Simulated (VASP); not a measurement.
The system is CaCl2.

```
CELL_PARAMETERS angstrom
0.00000 3.35039 3.35039
3.35039 0.00000 3.35039
3.35039 3.35039 0.00000
ATOMIC_POSITIONS crystal
Ca 0.00000 0.00000 0.00000
Cl 0.25000 0.25000 0.25000
Cl 0.75000 0.75000 0.75000
```

The cell was built by a generator and needn't be a form met in nature.

Base run:

| Quantity | Value |
| --- | --- |
| Program | VASP 6.6.1 |
| Functional | HSE06 |
| Potentials or basis | VASP PAW PBE potentials, release 64 (Ca_sv, Cl) |
| Cutoff | 520 eV |
| k mesh | 4 × 4 × 4 |
| Occupations | gaussian, width 0.01 eV |
| Spin | no spin polarisation |

Its results: band gap on the k mesh 6.29 eV, direct; pressure 0.4 GPa.

Question: The run is repeated on the same cell with these changes: functional from HSE06 to r2SCAN; further incar settings from ALGO = Normal; EDIFF = 1e-07; NBANDS = 19 to ALGO = Normal; EDIFF = 1e-06; NBANDS = 19. What comes out?

Answer: Band gap on the k mesh 5.39 eV, direct; pressure 0.1 GPa.

Caveats: the PAW data sets were made with another functional, which shifts forces and pressure a little.

A k mesh can miss the band edges.

Wall times with 3 atoms in the input: r2SCAN single point, 43 s; HSE06 single point, 13 min. They ran on one MPI rank of AMD EPYC 9R45 (Zen 5). Launch command: `mpirun -np 1 vasp_std > vasp.out`. Each time covers all that its run computed. The hosts were shared with other jobs.
